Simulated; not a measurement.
Relaxed sheet of Nb₂CCl₂ (a trial structure of the M2XT2 hcp type), cell area A = 8.540 Å²:

```yaml
crystal:
  lattice:
    - [3.14033, 0.00000, 0.00000]
    - [-1.57017, 2.71961, 0.00000]
    - [0.00000, 0.00000, 35.88908]
  periodic: [true, true, false]
  atoms:
    - { symbol: Nb, position: [0.33333, 0.66667, 0.50928] }
    - { symbol: Nb, position: [0.66667, 0.33333, 0.43808] }
    - { symbol: C, position: [0.00000, 0.00000, 0.47368] }
    - { symbol: Cl, position: [0.00000, 0.00000, 0.55958] }
    - { symbol: Cl, position: [0.00000, 0.00000, 0.38779] }
```

These are results of DFT PBE+D3(BJ), scalar-relativistic, plane waves, PAW, not measurements. Cutoff 420 eV; k points 15×15×1 on the computed 5-atom cell (Γ-centred); Gaussian smearing, width 0.10 eV; no spin polarisation. No periodic images along c.

Under biaxial strain, atoms relaxed, stress positive in compression; ΔE is the free energy at this smearing, of which the stress is the derivative:

| strain (%) | σxx (N/m) | σyy (N/m) | ΔE (meV/cell) | thickness (Å) |
| --- | --- | --- | --- | --- |
| -2 | 7.204 | 7.204 | 73.13 | 6.229 |
| +2 | -5.786 | -5.786 | 65.17 | 6.105 |

Question: Which in-plane elastic constants follow from the stresses?

Answer: With εxx = εyy = ε the tension along x is (C11 + C12)ε. The central difference gives C11 + C12 = (7.204 − (-5.786))/0.04 = 324.7 N/m and C22 + C12 = 324.7 N/m. The layer modulus for a change of area, (C11 + C22 + 2C12)/4, is 162.4 N/m.

Question: Do the energies agree?

Answer: The second difference [ΔE(−ε) + ΔE(+ε)]/(A·ε²) = (73.13 + 65.17) meV/(8.540 Å² × 0.0004) × 16.02 N/m per eV/Å² = 648.6 N/m should equal C11 + C22 + 2C12 = 649.5 N/m; they differ by 0.1 %, so the two routes agree. The stress in compression and in tension differ in size because of the third-order constants.

Question: The unstrained thickness between the outer atoms is 6.165 Å. How does it respond?

Answer: d ln t/dε = (6.105 − 6.229)/(6.165 × 0.04) = -0.50: the sheet thins as it is stretched, as its bonds turn towards the plane.

Wall time of the runs with 5 atoms in the input, where recorded: PBE+D3(BJ) relaxation (5 runs), 60 to 91 s each; PBE+D3(BJ) cell relaxation, 1.9 min. They ran on one thread (processor not recorded). Each time covers all that its run computed. The program was a development build.
